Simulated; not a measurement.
## BaTe, relaxed from a PbO-type start to space group Pm-3m (read at 0.02 Å)

Level of theory: DFT, PBE, scalar-relativistic, no spin polarisation; plane waves to 420 eV with PAW datasets, 6×6×8 k-mesh, Gaussian smearing of 0.05 eV. The datasets are the program's generated set soft_2.

```xyz
4
Lattice="6.0014 0.0000 0.0000 0.0000 6.0014 0.0000 0.0000 0.0000 4.2436" Properties=species:S:1:pos:R:3 pbc="T T T"
Ba    3.0007    0.0000    2.1216
Ba    0.0000    3.0007    2.1220
Te    0.0000    0.0000    0.0000
Te    3.0007    3.0007    0.0000
```

This is a trial structure: the heavier alkaline earths' oxides and chalcogenides take the rock-salt structure.

The geometry was relaxed with PBE and stays fixed; the gap of the first row includes a band path, the others are on their meshes. A negative pressure means that the level wants a smaller cell.

```csv
level,k-mesh,gap (eV),P (GPa),rough cost (core-min)
PBE,6×6×8,0.86,0.0,–
HSE06,4×4×4,1.50,-0.4,2.3
PBE with spin–orbit coupling,6×6×8,0.83,0.0,2.3
PBEsol,6×6×8,0.78,-1.9,0.27
```

(1) And under LDA (6×6×8): gap, pressure?

(2) Give the gap and the pressure for r²SCAN (6×6×8, 500 eV).

Answers:

(1) Gap 0.75 eV, pressure -3.0 GPa; cost roughly 16 core-seconds.

(2) Gap 1.20 eV, pressure 0.0 GPa; cost of the order of 40 core-seconds.

**Reading the ladder.**

To first order a pressure P at this geometry moves the equilibrium volume by ΔV/V ≈ P/B0, with B0 = 31 GPa from PBE's equation of state: PBEsol −1.88/31.3 = −6.0 %, about 35.9 Å³/atom; LDA −3.01/31.3 = −9.6 %, about 34.5 Å³/atom; HSE06 −0.37/31.3 = −1.2 %, about 37.8 Å³/atom (from 38.21). These are estimates, not relaxations, and those over 6 % overshoot where the cell shrinks, since it stiffens.

The pressures rise from LDA over PBEsol to PBE. The gradient terms favour an uneven density and so weaken the binding; PBEsol's are smaller than PBE's, and LDA has none.

HSE06 widens the gap from 0.86 to 1.50 eV (meshes differ): its quarter of short-range exact exchange removes part of the self-interaction that holds occupied states too high in PBE.

Semilocal functionals underestimate band gaps, commonly by a third or more.

The hybrid's mesh is coarser. The hybrid's pressure is less tightly converged. Pressures are a third of the stress tensor's trace; costs are rough, on shared cores (Arm Neoverse V2).
